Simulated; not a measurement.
## (110) slab of zincblende ZnO, 14.5 Å thick as cut, bare faces

PAW, plane waves, no spin–orbit coupling unless named; atoms relaxed with PBEsol, the curve by HSE06. The curve holds the local part of the PAW potentials, so its shape inside matter depends on the files.

```cif
data_structure
_symmetry_space_group_name_H-M 'P 1'
_symmetry_Int_Tables_number 1
_cell_length_a 3.2164
_cell_length_b 4.5487
_cell_length_c 27.4737
_cell_angle_alpha 90.000
_cell_angle_beta 90.000
_cell_angle_gamma 90.000
_cell_volume 401.95
loop_
_atom_site_label
_atom_site_type_symbol
_atom_site_fract_x
_atom_site_fract_y
_atom_site_fract_z
_atom_site_occupancy
Zn1 Zn 0.00135 0.00375 0.70668 1
Zn2 Zn 0.00083 0.00625 0.47086 1
Zn3 Zn 0.00028 0.95239 0.24559 1
Zn4 Zn 0.00111 0.00720 0.58808 1
Zn5 Zn 0.00055 0.00510 0.35435 1
Zn6 Zn 0.50122 0.50521 0.64548 1
Zn7 Zn 0.50069 0.50712 0.41175 1
Zn8 Zn 0.50143 0.45252 0.75424 1
Zn9 Zn 0.50092 0.50629 0.52898 1
Zn10 Zn 0.50040 0.50363 0.29316 1
O1 O 0.00122 0.25517 0.64673 1
O2 O 0.00068 0.25671 0.41232 1
O3 O 0.00144 0.26037 0.76380 1
O4 O 0.00093 0.25632 0.52933 1
O5 O 0.00038 0.25755 0.29517 1
O6 O 0.50111 0.75680 0.58751 1
O7 O 0.50054 0.75504 0.35311 1
O8 O 0.50134 0.75769 0.70467 1
O9 O 0.50083 0.75629 0.47050 1
O10 O 0.50029 0.76025 0.23604 1
```

Planar mean of the electrostatic potential energy along the normal, from the vacuum level:

```csv
z (Å),v (eV)
0.00,0.00
0.29,0.00
0.72,0.00
1.00,0.00
1.29,0.00
1.72,0.00
2.00,0.00
2.43,0.00
2.72,0.00
3.00,0.00
3.43,0.00
3.72,0.00
4.01,-0.01
4.44,-0.02
4.72,-0.06
5.01,-0.15
5.44,-0.59
5.72,-1.51
6.01,-5.11
6.44,-11.18
6.73,-11.81
7.15,-8.54
7.44,-8.56
7.73,-10.90
8.16,-12.78
8.44,-10.17
8.73,-6.24
9.16,-7.29
9.44,-11.03
9.73,-12.63
10.16,-9.14
10.45,-6.12
10.73,-7.24
11.16,-12.17
11.45,-12.36
11.88,-7.51
12.16,-5.66
12.45,-8.53
12.88,-12.62
13.16,-11.54
13.45,-8.07
13.88,-6.44
14.17,-10.03
14.45,-12.53
14.88,-10.33
15.17,-6.60
15.45,-6.02
15.88,-11.22
16.17,-12.70
16.60,-9.08
16.88,-6.10
17.17,-7.32
17.60,-12.16
17.89,-12.23
18.17,-9.23
18.60,-5.23
18.89,-8.27
19.17,-11.85
19.60,-12.15
19.89,-9.52
20.18,-8.21
20.61,-11.05
20.89,-11.93
21.32,-7.41
21.61,-2.79
21.89,-0.95
22.32,-0.23
22.61,-0.09
22.89,-0.04
23.32,-0.01
23.61,-0.01
23.90,0.00
24.33,0.00
24.61,0.00
24.90,0.00
25.33,0.00
25.61,0.00
26.04,0.00
26.33,0.00
26.62,0.00
27.04,0.00
27.33,0.00
```

**Question.** How far below the vacuum level do the top filled and the lowest empty level lie, by each functional?

**Answer.** PBEsol: 6.00 and 5.08 eV (gap 0.92 eV, a 6×4×1 mesh); HSE06: 7.01 and 4.43 eV (gap 2.59 eV, a 4×3×1 mesh). Either level can be a surface state and not a band edge of the crystal.

Wall times: PBEsol single point (2 atoms), 0.6 s on 7 threads; PBEsol relaxation (20 atoms), 4 s on one NVIDIA GB200 GPU, with 8 threads; HSE06 single point (2 runs, 2 to 20 atoms), 11 s to 1.9 min each on 7 to 8 threads, plus one NVIDIA GB200 GPU for one of the runs. They ran on 7 to 8 threads of Arm Neoverse V2 (where recorded), plus one NVIDIA GB200 GPU for 2 of the runs. The times give a sense of scale, and aren't a controlled comparison. Some hosts were shared with other jobs. The program was a development build.
